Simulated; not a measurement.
# Notes on YPd₃

```
CELL_PARAMETERS angstrom
4.01422 0.00000 0.00000
-0.00903 4.07293 0.00000
0.00000 0.00000 26.99443
ATOMIC_POSITIONS crystal
Pd 0.50992 0.49161 0.31488
Pd 0.49896 0.49428 0.45666
Pd 0.52049 0.48217 0.61041
Pd 0.99781 0.51888 0.38797
Pd 0.02531 0.49146 0.53892
Pd 0.02785 0.53121 0.68512
Pd 0.52294 0.96058 0.39038
Pd 0.54877 0.98400 0.53648
Pd 0.50162 0.00809 0.67990
Y 0.01026 0.01083 0.31672
Y 0.00491 0.96446 0.46667
Y 0.01133 0.01524 0.61162
```

The numbers come from plane-wave PAW DFT: r2SCAN, dipole correction along c, no spin polarisation, 500 eV, 5×5×1 (shifted by 0.5, 0, 0 steps) k points, gaussian occupations (width 0.0128 eV). Nothing was relaxed.

(1) Which atom feels the largest force, and which way?

(2) Metal or insulator?

(3) Describe some of the short contacts.

Origin: a slab in vacuum, so it need not be a known compound. Caveats: the exchange-correlation potential is rough where the density is thin; the k mesh is coarse if the cell is a metal; atoms or cell far from equilibrium; stress is the mean over slab and vacuum.

Answers

(1) The largest is on Pd7: 1.94 eV/Å, components (-0.70, 1.58, -0.88). It makes 153° with the line to a nearest neighbour, Pd2 at 2.61 Å, pointing away from it.

(2) It is a metal, with about 5.3 states/eV a cell as the mean within 0.25 eV of the Fermi level.

(3) Pd–Pd at 2.61 Å: least valence density 0.39 e/Å³ and ELF 0.21 there. Pd–Y at 2.63 Å: least valence density 0.34 e/Å³ and ELF 0.14 there. Both are smooth PAW fields, read partly inside the augmentation spheres.

Cost: the run behind this (12 atoms in its input) took 6.3 min (wall time) on 2 threads (processor not recorded). The program was a development build.
